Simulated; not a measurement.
The computed numbers are results of r²SCAN, scalar-relativistic (no spin polarisation) in a plane-wave PAW code at 500 eV, 4×4×4 k-mesh, Gaussian smearing of 0.05 eV; PAW files: the program's generated set soft_2.

The calculation on XAsO4, where X is one element, gave:

* Space group: I4_1/amd (No. 141)
* Conventional cell: a = 6.957 Å, b = 6.957 Å, c = 6.234 Å, α = 90.00°, β = 90.00°, γ = 90.00°
* Volume: 12.57 Å³/atom
* Band gap: 4.72 eV
* Smallest direct gap: 4.72 eV
* f electrons (orthogonalised atomic orbitals): X 13.99
* Bulk modulus (Birch–Murnaghan): 148 GPa
* Pressure derivative B0′: 6.0
* Shear modulus (Hill): 68 GPa
* Young's modulus: 177 GPa
* Poisson's ratio: 0.31
* Elastically stable: yes

Sites: As on 4b, X on 4a, O on 16h.

Problem. Which element is X?
A. Lu
B. Tm
C. Yb
D. Hf

Solution. A. X is Lu, so the compound is LuAsO4.

The start was a prototype's sites filled with these elements; the Crystallography Open Database holds the compound in this structure.

Semilocal functionals underestimate band gaps, commonly by a third or more. For elements this heavy, spin–orbit coupling would shift levels and gaps; it isn't included here.

Wall time of the runs with 12 atoms in the input, where recorded: r2SCAN fixed-volume relaxation (5 runs), 19 to 27 s each; r2SCAN single point, 24 s; r2SCAN elastic-constant run, 5 min. They ran on 4 threads of Intel Xeon Platinum 8488C (Sapphire Rapids). The times give a sense of scale, and aren't a controlled comparison. The hosts were shared, and the program was a development build.
